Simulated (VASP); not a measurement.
# SrCl₂: relaxation of the atoms

SrCl₂, P1 (no. 1), 3 atoms in the cell. R2SCAN; PAW potentials Sr_sv, Cl (PBE set).

What the run is for: geometry.

## Input

INCAR:
```
  METAGGA = R2SCAN
  ISMEAR = 0
  SIGMA = 0.03
  LWAVE = F
  LCHARG = F
  ISIF = 2
  NSW = 120
  PREC = Accurate
  LASPH = T
  LREAL = F
  ALGO = Normal
  EDIFF = 1E-7
  NELM = 120
  GGA_COMPAT = F
  IBRION = 2
  EDIFFG = -0.002
  NELMIN = 4
  ENCUT = 520
  EFERMI = MIDGAP
  LMIXTAU = T
  KPAR = 8
```

KPOINTS:
```
Automatic mesh
0
Gamma
  6 6 6
  0 0 0
```

POSCAR:
```
SrCl2
1.0
    0.0000000000      3.4883500000      3.4883500000
    3.4883500000      0.0000000000      3.4883500000
    3.4883500000      3.4883500000      0.0000000000
Sr Cl
1 2
Direct
    0.0241480000      0.0038080000      0.0017520000
    0.7440970000      0.7586310000      0.7348840000
    0.2649380000      0.2566170000      0.2252940000
```

Commands:
```
cat potpaw_PBE.64/Sr_sv/POTCAR potpaw_PBE.64/Cl/POTCAR > POTCAR
mpirun -np 8 vasp_std > vasp.out
```

## Result

- Ionic steps: 9
- SCF steps in all: 100

Ionic steps:

| Step | Energy (eV) | Largest force (eV/A) | SCF steps |
|---|---|---|---|
| 1 | -35.64722 | 0.4953 | 25 |
| 2 | -35.66597 | 0.3803 | 11 |
| 3 | -35.69365 | 0.0937 | 12 |
| 4 | -35.69435 | 0.0802 | 10 |
| 5 | -35.69434 | 0.0795 | 7 |
| 6 | -35.69529 | 0.0496 | 10 |
| 7 | -35.69584 | 0.0205 | 11 |
| 8 | -35.69591 | 0.0106 | 7 |
| 9 | -35.69593 | 0.0003 | 7 |

VASP 6.6.1 took 374 s on 8 cores (Intel Xeon 6975P-C (Granite Rapids)), a shared host.
